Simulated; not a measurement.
The elements of this relaxed trial crystal are hidden behind letters.

```
lattice vectors (Å)
   3.7715    0.0000    0.0000
  -1.8857    3.2662    0.0000
   0.0000    0.0000    8.4083
fractional positions
X 0.0000 0.0000 0.0000
X 0.0000 0.0000 0.5000
Z 0.3333 0.6667 0.2500
Z 0.6667 0.3333 0.7500
Q 0.3333 0.6667 0.7500
Q 0.6667 0.3333 0.2500
```

Theory: DFT PBE, scalar-relativistic, plane waves, PAW. Cutoff 420 eV, Γ-centred 12×12×6 mesh (6-atom cell), Gaussian smearing of 0.10 eV, no spin polarisation.

```
Space group                                : P6_3/mmc (No. 194)
Conventional cell                          : a = 3.771 Å, c = 8.408 Å
Volume per atom                            : 17.26 Å³
Density                                    : 4.06 g/cm³
Energy over the elements                   : +0.05 eV/atom
Gap on the 12×12×6 mesh of the 6-atom cell : 0 eV (a metal)
```

Energies are uncorrected and count from the elements' standard states at the same level.

**Question.** X is an s-block element of period 4, Z is a p-block element of period 4 and Q is a p-block element of period 2. Which elements are they?

**Answer.** X = Ca, Z = Ge, Q = N, so the formula is CaGeN. Density times volume gives a mean mass of 4.06 × 17.26/1.6605 = 42.2 u per atom, and this set has 42.2 u. Among the elements that the hints allow, noble gases aside, only these give it. Ca has 6 Ge at 3.03 Å and 6 N at 3.03 Å; Ge has 3 N at 2.18 Å and 6 Ca at 3.03 Å; around N lie 3 Ge at 2.18 Å and 6 Ca at 3.03 Å.

A structure relaxed within its symmetry needn't be a true minimum. Another cell of CaGeN relaxed alike, in P-6m2, lies 196 meV/atom lower, so this cell isn't the stable form at this level.

Wall time of the runs, where recorded: PBE single point (6 atoms), 5.7 s; PBE cell relaxation (3 runs, 3 to 6 atoms), 38 to 80 s each. They ran on one thread of AMD EPYC 7R43 (Zen 3). Launch command: `dft run input.yaml --threads 1 --pin off --max-ram 2560MiB --backend cpu --events-out ev --progress --plain --runs-dir out`. This isn't a like-for-like benchmark. The hosts were shared with other jobs. The program was a development build.
